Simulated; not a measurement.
SnS (zincblende type), DFT, PBEsol, PAW with the program's default frozen-core files, scalar-relativistic, on 1 thread of Arm Neoverse V1 (shared host).

Command: `dft run input.yaml --threads 1 --pin off --max-ram 2048MiB --backend cpu --events-out ev --progress --plain --runs-dir out`

```yaml
crystal:
  lattice:
    - [0.0, 2.9752173968, 2.9752173968]
    - [2.9752173968, 0.0, 2.9752173968]
    - [2.9752173968, 2.9752173968, 0.0]
  atoms:
    - { symbol: Sn, position: [0.0, 0.0, 0.0] }
    - { symbol: S, position: [0.25, 0.25, 0.25] }
kpoints:
  mp_grid: { grid: [12, 12, 12] }
  band_path:
    path:
      - [0.0, 0.0, 0.0]
      - [-0.5, -0.5, 0.0]
      - [-0.375, -0.375, 0.25]
      - [-0.375, 0.0, 0.375]
      - [0.0, 0.0, 0.0]
      - [0.0, 0.0, 0.5]
      - [-0.5, -0.25, 0.25]
      - [-0.5, -0.5, 0.0]
    npoints: 8
scf:
  occupations: { method: fermi_dirac, width: 0.1 }
hamiltonian:
  xc: pbesol
  pseudopotentials: { kind: paw }
output:
  forces: true
  stress: true
  eigenvalues: true
  populations: true
  dos: { projected: true, de: 0.2, e_range: [-14, 8] }
  write_density: true
  write_potential: true
  elf: true
  volumetric_format: npy
```

Q: How large is the problem that the program sets up?

A: 72 irreducible k-points, 965 plane waves at Γ, 14 bands.

Q: About how long does it take?

A: 9.8 s of wall time for 7 SCF iterations. Times on shared machines scatter by tens of per cent.
